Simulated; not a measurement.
## Structure relaxation of Y3C

All numbers below come from DFT PBE, scalar-relativistic, plane waves, PAW. Cutoff 420 eV, Γ-centred k mesh, Gaussian smearing, no spin polarisation in the final step.

The start puts Y3C on the anti-ReO3 structure type (Pm-3m, No. 221), with C in place of Re, Y in place of O, at a guessed volume.

```yaml
crystal:
  lattice:
    - [4.80298, 0.00000, 0.00000]
    - [0.00000, 4.80298, 0.00000]
    - [0.00000, 0.00000, 4.80298]
  atoms:
    - { symbol: Y, position: [0.50000, 0.00000, 0.00000] }
    - { symbol: Y, position: [0.00000, 0.50000, 0.00000] }
    - { symbol: Y, position: [0.00000, 0.00000, 0.50000] }
    - { symbol: C, position: [0.00000, 0.00000, 0.00000] }
```

Cell and atoms relax at zero pressure; the relaxation can't lower the symmetry of the start. After a coarse first stage the cell is made exact in the group found at 0.06 Å.

The zero of energy is the elements' standard structures at the same level; no fitted shifts are applied.

Problem. What does it relax into?

Solution. It keeps Pm-3m (No. 221). The result has the ReO3 structure. Conventional cell: a = 4.937 Å. Y has 2 C at 2.47 Å; around C lie 6 Y at 2.47 Å.

Space group Pm-3m (No. 221). a = 4.937 Å, b = 4.937 Å, c = 4.937 Å, α = 90.00°, β = 90.00°, γ = 90.00°
| atom | site | symmetry | x | y | z |
| --- | --- | --- | --- | --- | --- |
| Y | 3d | 4/mm.m | 0.5000 | 0.0000 | 0.0000 |
| C | 1a | m-3m | 0.0000 | 0.0000 | 0.0000 |

Problem. What are its volume, energy, density and gap?

Solution. The volume per atom is 30.09 Å³ and the density is 3.85 g/cm³. The energy over the elements is 0.23 eV/atom. The gap on the 10×10×10 mesh is 0 eV (a metal).

The final run used a 10×10×10 mesh on its 4-atom cell and 0.10 eV smearing. The k mesh leaves about 4 meV/atom of noise in metals. A structure relaxed within its symmetry needn't be a true minimum.

Cost: 3 runs of about 0.87 core-minutes in all, on Arm Neoverse V1 (shared hosts).